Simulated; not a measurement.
**Sr₂CuO₃: from a trial structure to a relaxed crystal**

All numbers below come from an electronic-structure code, DFT PBE, scalar-relativistic, plane waves, PAW. Cutoff 420 eV, Γ-centred k mesh, Gaussian smearing, collinear spin, first started from parallel moments.

Sr₂CuO₃ was placed on the sites of a reported ScCo3B2 cell (P6/mmm, No. 191), with Cu in place of Sc, Sr in place of B, O in place of Co, at a guessed volume.

```
Sr Cu O
1.0
     5.75873    0.00000    0.00000
    -2.87937    4.98721    0.00000
     0.00000    0.00000    3.50659
Sr Cu O
2 1 3
Direct
  0.33333 0.66667 0.00000
  0.66667 0.33333 0.00000
  0.00000 0.00000 0.00000
  0.50000 0.00000 0.50000
  0.50000 0.50000 0.50000
  0.00000 0.50000 0.50000
```

Cell and atoms relax at zero pressure; the relaxation can't lower the symmetry of the start. After a coarse first stage the cell is made exact in the group found at 0.06 Å.

Energies over the elements count from the elements' standard structures at the same level (O₂ as a molecule), with no empirical corrections.

Question: Describe the relaxed structure.

Answer: It keeps P6/mmm (No. 191). Conventional cell: a = 6.441 Å, c = 3.342 Å. Sr is coordinated by 6 O at 2.50 Å; Cu has 2 Cu at 3.34 Å, 12 O at 3.63 Å and 6 Sr at 3.72 Å; around O lie 4 Sr at 2.50 Å.

Space group P6/mmm (No. 191). a = 6.441 Å, b = 6.441 Å, c = 3.342 Å, α = 90.00°, β = 90.00°, γ = 120.00°
```
atom site symmetry x y z
  Sr    2c      -6m2  0.3333  0.6667  0.0000
  Cu    1a     6/mmm  0.0000  0.0000  0.0000
   O    3g mmm  0.5000  0.0000  0.5000
```

Question: What are its volume, energy, gap and moment?

Answer: The volume per atom is 20.01 Å³. The density is 3.97 g/cm³ and the energy over the elements is -1.12 eV/atom. The gap on the 6×6×12 mesh is 0 eV (a metal), the net moment per atom is 0.22 μB and the largest site moment is 0.46 μB.

The final run used a 6×6×12 mesh on its 6-atom cell and 0.10 eV smearing. The k mesh leaves about 4 meV/atom of noise in metals. Symmetry constrained the relaxation, so the result can be a saddle point. The steps took about 2.2 core-minutes in all.